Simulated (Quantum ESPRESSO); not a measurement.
# CsHgS (Pmmn) in Quantum ESPRESSO: reference runs

Reference runs on CsHgS: the cell as given.

All numbers are computed with Quantum ESPRESSO 7.5; they aren't measurements. Logs are shortened: lines on timing, memory, paths and dates and some standing lists are left out, and cuts for length are marked.

**1. The crystal as given**

Symmetry: Pmmn, No. 59, orthorhombic system. The conventional cell has a = 4.251 Å, b = 4.886 Å, c = 10.330 Å, α = 90.00°, β = 90.00°, γ = 90.00°. Cs (site symmetry mm2) is surrounded by 4 Hg at 2.51 to 2.52 Å. Hg (site symmetry mm2) is surrounded by 4 Cs at 2.51 to 2.52 Å. Around S (site symmetry mm2) lie 2 Hg at 3.38 Å.

The cell was built by a generator and needn't be a form met in nature.

**2. Single point, PBE**

File pw.in:

```
&CONTROL
  calculation = 'scf'
  prefix = 'pwscf'
  outdir = './tmp'
  pseudo_dir = './pseudo'
  tprnfor = .true.
  tstress = .true.
  disk_io = 'low'
/
&SYSTEM
  ibrav = 0
  nat = 6
  ntyp = 3
  ecutwfc = 60
  ecutrho = 440
  nbnd = 46
  occupations = 'smearing'
  smearing = 'fd'
  degauss = 0.00367493
/
&ELECTRONS
  conv_thr = 1.2d-09
  electron_maxstep = 120
  mixing_beta = 0.5
/
ATOMIC_SPECIES
Cs   132.9055 Cs_pbe_v1.uspp.F.UPF
Hg   200.5920 Hg_ONCV_PBE-1.0.oncvpsp.upf
S     32.0600 s_pbe_v1.4.uspp.F.UPF
CELL_PARAMETERS angstrom
   4.2513389900    0.0000000000    0.0000000000
   0.0000000000    4.8864874600    0.0000000000
   0.0000000000    0.0000000000   10.3297683600
ATOMIC_POSITIONS crystal
Cs     0.5000000000    0.5000000000    0.4649999900
Cs     0.0000000000    0.0000000000    0.5350000100
Hg     0.0000000000    0.5000000000    0.5950000100
Hg     0.5000000000    0.0000000000    0.4049999900
S      0.5000000000    0.5000000000    0.8500000100
S      0.0000000000    0.0000000000    0.1499999900
K_POINTS automatic
6 6 3 0 0 0
```

File pp_density.in:

```
&INPUTPP
  prefix = 'pwscf'
  outdir = './tmp'
  filplot = 'density.dat'
  plot_num = 0
/
&PLOT
  nfile = 1
  filepp(1) = 'density.dat'
  iflag = 3
  output_format = 6
  fileout = 'density.cube'
/
```

File pp_potential.in:

```
&INPUTPP
  prefix = 'pwscf'
  outdir = './tmp'
  filplot = 'potential.dat'
  plot_num = 11
/
&PLOT
  nfile = 1
  filepp(1) = 'potential.dat'
  iflag = 3
  output_format = 6
  fileout = 'potential.cube'
/
```

Potentials or basis: SSSP 1.3 efficiency PBE.

The run is started by

```
$ OMP_NUM_THREADS=1 pw.x -in pw.in > pw.out
$ OMP_NUM_THREADS=1 pp.x -in pp_density.in > pp_density.out
$ OMP_NUM_THREADS=1 pp.x -in pp_potential.in > pp_potential.out
```

pw.out:

```text
This program is part of the open-source Quantum ESPRESSO suite
     for quantum simulation of materials; please cite
[... 9 lines left out ...]
     --------------------
     sticks:   dense  smooth     PW     G-vecs:    dense   smooth      PW
     Sum        2589    1415    405               225699    90931   13887

     Using Slab Decomposition

     bravais-lattice index     =            0
     lattice parameter (alat)  =       8.0339  a.u.
     unit-cell volume          =    1448.1372 (a.u.)^3
     number of atoms/cell      =            6
     number of atomic types    =            3
     number of electrons       =        70.00
     number of Kohn-Sham states=           46
     kinetic-energy cutoff     =      60.0000  Ry
     charge density cutoff     =     440.0000  Ry
     scf convergence threshold =      1.2E-09
     mixing beta               =       0.5000
     number of iterations used =            8  plain     mixing
     Exchange-correlation=  SLA  PW   PBX  PBC
                           (   1   4   3   4   0   0   0)

     celldm(1)=   8.033866  celldm(2)=   0.000000  celldm(3)=   0.000000
     celldm(4)=   0.000000  celldm(5)=   0.000000  celldm(6)=   0.000000

     crystal axes: (cart. coord. in units of alat)
               a(1) = (   1.000000   0.000000   0.000000 )
               a(2) = (   0.000000   1.149400   0.000000 )
               a(3) = (   0.000000   0.000000   2.429768 )

     reciprocal axes: (cart. coord. in units 2 pi/alat)
               b(1) = (  1.000000  0.000000  0.000000 )
               b(2) = (  0.000000  0.870019  0.000000 )
               b(3) = (  0.000000  0.000000  0.411562 )

     PseudoPot. # 1 for Cs read from file:
     Cs_pbe_v1.uspp.F.UPF
     Pseudo is Ultrasoft + core correction, Zval =  9.0
     Generated by new atomic code, or converted to UPF format
     Using radial grid of  905 points,  6 beta functions with:
                l(1) =   0
                l(2) =   0
                l(3) =   1
                l(4) =   1
                l(5) =   2
                l(6) =   2
     Q(r) pseudized with  6 coefficients,  rinner =    1.500   1.500   1.500
                                                       1.500   1.500

     PseudoPot. # 2 for Hg read from file:
     Hg_ONCV_PBE-1.0.oncvpsp.upf
     Pseudo is Norm-conserving, Zval = 20.0
     Generated using ONCVPSP code by D. R. Hamann
     Using radial grid of 1262 points,  8 beta functions with:
                l(1) =   0
                l(2) =   0
                l(3) =   1
                l(4) =   1
                l(5) =   2
                l(6) =   2
                l(7) =   3
                l(8) =   3

     PseudoPot. # 3 for S  read from file:
     s_pbe_v1.4.uspp.F.UPF
     Pseudo is Ultrasoft + core correction, Zval =  6.0
     Generated by new atomic code, or converted to UPF format
     Using radial grid of  907 points,  6 beta functions with:
                l(1) =   0
                l(2) =   0
                l(3) =   1
                l(4) =   1
                l(5) =   2
                l(6) =   2
     Q(r) pseudized with  8 coefficients,  rinner =    1.300   1.300   1.300
                                                       1.300   1.300

     atomic species   valence    mass     pseudopotential
     Cs                9.00   132.90550     Cs( 1.00)
     Hg               20.00   200.59200     Hg( 1.00)
     S                 6.00    32.06000     S ( 1.00)

      8 Sym. Ops., with inversion, found ( 4 have fractional translation)

   Cartesian axes

     site n.     atom                  positions (alat units)
         1        Cs     tau(   1) = (   0.5000000   0.5746998   1.1298422  )
         2        Cs     tau(   2) = (   0.0000000   0.0000000   1.2999260  )
         3        Hg     tau(   3) = (   0.0000000   0.5746998   1.4457121  )
         4        Hg     tau(   4) = (   0.5000000   0.0000000   0.9840561  )
         5        S      tau(   5) = (   0.5000000   0.5746998   2.0653030  )
         6        S      tau(   6) = (   0.0000000   0.0000000   0.3644652  )

     number of k points=    32  Fermi-Dirac smearing, width (Ry)=  0.0037
                       cart. coord. in units 2pi/alat
        k(    1) = (   0.0000000   0.0000000   0.0000000), wk =   0.0185185
        k(    2) = (   0.0000000   0.0000000   0.1371873), wk =   0.0370370
        k(    3) = (   0.0000000   0.1450032   0.0000000), wk =   0.0370370
        k(    4) = (   0.0000000   0.1450032   0.1371873), wk =   0.0740741
        k(    5) = (   0.0000000   0.2900065   0.0000000), wk =   0.0370370
        k(    6) = (   0.0000000   0.2900065   0.1371873), wk =   0.0740741
[... 24 lines left out ...]
        k(   31) = (  -0.5000000  -0.4350097   0.0000000), wk =   0.0185185
        k(   32) = (  -0.5000000  -0.4350097   0.1371873), wk =   0.0370370

     Dense  grid:   225699 G-vectors     FFT dimensions: (  54,  64, 135)

     Smooth grid:    90931 G-vectors     FFT dimensions: (  40,  48, 100)

     Initial potential from superposition of free atoms

     starting charge      69.9210, renormalised to      70.0000
     Starting wfcs are   54 randomized atomic wfcs

     Self-consistent Calculation

     iteration #  1     ecut=    60.00 Ry     beta= 0.50
     Davidson diagonalization with overlap
     ethr =  1.00E-02,  avg # of iterations =  5.9

     total energy              =    -792.17996908 Ry
     estimated scf accuracy    <       1.64328498 Ry

     iteration #  2     ecut=    60.00 Ry     beta= 0.50
     Davidson diagonalization with overlap
     ethr =  2.35E-03,  avg # of iterations =  4.2

     total energy              =    -791.25925796 Ry
     estimated scf accuracy    <      35.24594029 Ry

     iteration #  3     ecut=    60.00 Ry     beta= 0.50
     Davidson diagonalization with overlap
     ethr =  2.35E-03,  avg # of iterations =  3.4

     total energy              =    -793.17539592 Ry
     estimated scf accuracy    <       0.06256898 Ry

     iteration #  4     ecut=    60.00 Ry     beta= 0.50
     Davidson diagonalization with overlap
     ethr =  8.94E-05,  avg # of iterations =  7.4

     total energy              =    -793.19311140 Ry
     estimated scf accuracy    <       0.01241213 Ry

     iteration #  5     ecut=    60.00 Ry     beta= 0.50
     Davidson diagonalization with overlap
     ethr =  1.77E-05,  avg # of iterations =  3.8
[... 36 lines left out ...]
     total energy              =    -793.19471559 Ry
     estimated scf accuracy    <       0.00000044 Ry

     iteration # 11     ecut=    60.00 Ry     beta= 0.50
     Davidson diagonalization with overlap
     ethr =  6.30E-10,  avg # of iterations =  2.8

     total energy              =    -793.19471572 Ry
     estimated scf accuracy    <       0.00000003 Ry

     iteration # 12     ecut=    60.00 Ry     beta= 0.50
     Davidson diagonalization with overlap
     ethr =  4.55E-11,  avg # of iterations =  7.5

     total energy              =    -793.19471574 Ry
     estimated scf accuracy    <          3.3E-09 Ry

     iteration # 13     ecut=    60.00 Ry     beta= 0.50
     Davidson diagonalization with overlap
     ethr =  4.71E-12,  avg # of iterations =  5.3

     End of self-consistent calculation

          k = 0.0000 0.0000 0.0000 ( 11361 PWs)   bands (ev):

  -111.6663-111.6663 -60.2418 -60.2397 -60.1337 -60.1321 -59.9619 -59.9602
   -19.2882 -18.0445  -8.4540  -8.0266  -7.0403  -6.6907  -6.1088  -5.1358
    -4.8554  -4.7558  -4.5578  -3.8725  -3.5339  -3.2844  -2.9060  -2.7223
    -2.6422  -1.9199  -1.7631  -1.1955   1.2263   1.8141   4.7181   4.8989
     5.4491   5.5281   5.6164   5.6901   7.0894   7.1917   7.4188   8.0361
     8.2875   9.7618  10.2087  10.7742  11.1171  12.2747

          k = 0.0000 0.0000 0.1372 ( 11366 PWs)   bands (ev):

  -111.6663-111.6663 -60.2418 -60.2397 -60.1337 -60.1321 -59.9619 -59.9602
   -19.2882 -18.0445  -8.4540  -8.0266  -7.0406  -6.6906  -6.1088  -5.1358
    -4.8464  -4.7639  -4.5578  -3.8725  -3.5335  -3.2847  -2.9060  -2.7245
    -2.6422  -1.9199  -1.7630  -1.1955   1.2251   1.8303   4.4933   5.1262
     5.3610   5.5265   5.6375   5.7992   7.0591   7.1665   7.5530   7.8615
     8.2875   9.8401  10.1940  10.7817  11.1168  12.2804

          k = 0.0000 0.1450 0.0000 ( 11331 PWs)   bands (ev):

  -111.6663-111.6663 -60.2416 -60.2398 -60.1335 -60.1322 -59.9618 -59.9603
   -19.1897 -18.1004  -8.6425  -7.9578  -6.7838  -6.7736  -6.3828  -5.5963
    -4.8367  -4.7544  -4.3805  -3.8735  -3.7769  -3.5619  -3.3431  -2.7552
    -2.3059  -1.6764  -1.1520  -1.0231   1.7290   2.3422   4.6158   4.8133
     5.3556   5.5202   5.6063   5.7019   6.3888   6.9158   7.6177   8.4429
     9.0025  10.0282  10.0424  10.3146  11.6965  11.8772

          k = 0.0000 0.1450 0.1372 ( 11331 PWs)   bands (ev):

  -111.6663-111.6663 -60.2416 -60.2398 -60.1335 -60.1322 -59.9618 -59.9603
   -19.1897 -18.1004  -8.6425  -7.9578  -6.7841  -6.7736  -6.3828  -5.5959
    -4.8319  -4.7588  -4.3805  -3.8735  -3.7768  -3.5620  -3.3426  -2.7571
    -2.3060  -1.6764  -1.1520  -1.0229   1.7274   2.3592   4.4455   4.9949
     5.2786   5.5262   5.5317   5.7951   6.5611   6.8939   7.4432   8.5036
     9.0007  10.0490  10.0602  10.3245  11.6149  11.8422
[... 210 lines left out ...]
  -111.6663-111.6663 -60.2407 -60.2407 -60.1338 -60.1338 -59.9610 -59.9610
   -18.5798 -18.5798  -8.1433  -8.1433  -7.1851  -7.1851  -5.4863  -5.4863
    -4.7431  -4.7431  -3.8701  -3.8701  -3.7396  -3.7396  -3.5277  -3.5277
    -2.9768  -2.9768  -1.6207  -1.6207   2.8474   2.8474   4.7551   4.7551
     5.3465   5.3465   5.5885   5.5885   7.9687   7.9687   8.6983   8.6983
     9.2695   9.2695  10.6416  10.6416  11.7411  11.7411

          k =-0.5000 0.2900 0.0000 ( 11386 PWs)   bands (ev):

  -111.6663-111.6663 -60.2406 -60.2406 -60.1338 -60.1338 -59.9610 -59.9610
   -18.4963 -18.4963  -8.8974  -8.8974  -6.9693  -6.9693  -5.4267  -5.4267
    -4.7317  -4.7317  -3.9421  -3.9421  -3.8532  -3.8532  -3.5278  -3.5278
    -2.8982  -2.8982  -0.7356  -0.7356   3.1792   3.1792   5.0157   5.0157
     5.1370   5.1370   5.5898   5.5898   7.2588   7.2588   8.3679   8.3679
     9.3705   9.3705  10.7011  10.7011  11.5495  11.5495

          k =-0.5000 0.2900 0.1372 ( 11366 PWs)   bands (ev):

  -111.6663-111.6663 -60.2406 -60.2406 -60.1338 -60.1338 -59.9610 -59.9610
   -18.4963 -18.4963  -8.8974  -8.8974  -6.9693  -6.9693  -5.4267  -5.4267
    -4.7318  -4.7318  -3.9421  -3.9421  -3.8531  -3.8531  -3.5279  -3.5279
    -2.8980  -2.8980  -0.7356  -0.7356   3.1743   3.1743   4.9709   4.9709
     5.2717   5.2717   5.4905   5.4905   7.2827   7.2827   8.3520   8.3520
     9.3996   9.3996  10.7437  10.7437  11.5002  11.5002

          k =-0.5000-0.4350 0.0000 ( 11352 PWs)   bands (ev):

  -111.6663-111.6663 -60.2405 -60.2405 -60.1338 -60.1338 -59.9610 -59.9610
   -18.4531 -18.4531  -9.1945  -9.1945  -6.8129  -6.8129  -5.6428  -5.6428
    -4.7255  -4.7255  -3.9210  -3.9210  -3.8372  -3.8372  -3.4747  -3.4747
    -2.8449  -2.8449  -0.3424  -0.3424   3.3752   3.3752   4.9995   4.9995
     5.1204   5.1204   5.7148   5.7148   6.4333   6.4333   9.1606   9.1606
     9.5718   9.5718  10.3040  10.3040  10.5646  10.5646

          k =-0.5000-0.4350 0.1372 ( 11360 PWs)   bands (ev):

  -111.6663-111.6663 -60.2405 -60.2405 -60.1338 -60.1338 -59.9610 -59.9610
   -18.4531 -18.4531  -9.1945  -9.1945  -6.8129  -6.8129  -5.6428  -5.6428
    -4.7256  -4.7256  -3.9210  -3.9210  -3.8370  -3.8370  -3.4747  -3.4747
    -2.8449  -2.8449  -0.3425  -0.3425   3.3690   3.3690   4.9869   4.9869
     5.2313   5.2313   5.5885   5.5885   6.4502   6.4502   9.2008   9.2008
     9.6155   9.6155  10.3120  10.3120  10.5617  10.5617

     the Fermi energy is     5.6153 ev

!    total energy              =    -793.19471574 Ry
     estimated scf accuracy    <          2.7E-10 Ry
     smearing contrib. (-TS)   =      -0.00714476 Ry
     internal energy E=F+TS    =    -793.18757098 Ry

     The total energy is F=E-TS. E is the sum of the following terms:
     one-electron contribution =    -991.82606241 Ry
     hartree contribution      =     498.67126248 Ry
     xc contribution           =    -133.13191168 Ry
     ewald contribution        =    -166.90085936 Ry

     convergence has been achieved in  13 iterations

     Forces acting on atoms (cartesian axes, Ry/au):

     atom    1 type  1   force =     0.00000000    0.00000000   -0.18868925
     atom    2 type  1   force =     0.00000000    0.00000000    0.18868925
     atom    3 type  2   force =     0.00000000    0.00000000    0.41131022
     atom    4 type  2   force =     0.00000000    0.00000000   -0.41131022
     atom    5 type  3   force =     0.00000000    0.00000000   -0.06644923
     atom    6 type  3   force =     0.00000000    0.00000000    0.06644923

     Total force =     0.646831     Total SCF correction =     0.000163

     Computing stress (Cartesian axis) and pressure

          total   stress  (Ry/bohr**3)                   (kbar)     P=      289.36
   0.00235576   0.00000000   0.00000000          346.54        0.00        0.00
   0.00000000   0.00299274   0.00000000            0.00      440.25        0.00
   0.00000000   0.00000000   0.00055252            0.00        0.00       81.28

=------------------------------------------------------------------------------=
   JOB DONE.
=------------------------------------------------------------------------------=
```

It took 5.6 min on 1 thread of Intel Xeon 6975P-C (Granite Rapids), shared host; peak memory 1.1 GiB.

What came out:

```yaml
Free_energy: -10791.9639 eV
Pressure: 28.9 GPa
Largest_force: 10.575 eV/Å
Band_gap_on_the_k_mesh: none (metal or under the smearing width)
```

Forces on the atoms (eV/Å):
```
Cs    0.000   0.000  -4.851
Cs    0.000   0.000   4.851
Hg    0.000   0.000  10.575
Hg    0.000   0.000 -10.575
S     0.000   0.000  -1.708
S     0.000   0.000   1.708
```

Levels at points of the mesh, in eV from the Fermi level:
```
             k point  band 33  band 34  band 35  band 36  band 37  band 38
  (0.00, 0.00, 0.00)    -0.17    -0.09     0.00     0.07     1.47     1.58
 (0.00, -0.50, 0.00)    -0.22    -0.22     0.10     0.10     1.19     1.19
 (-0.50, 0.00, 0.00)    -0.54    -0.54     0.06     0.06     2.63     2.63
(-0.50, -0.50, 0.00)    -0.49    -0.49     0.10     0.10     0.82     0.82
```

Caveat: the pressure on the cell as given is tens of GPa; forces of over 1 eV/Å show positions far from the minimum, so gaps and moduli don't describe the material at rest. The run has no spin-orbit coupling, so splittings on Cs, Hg are missing.
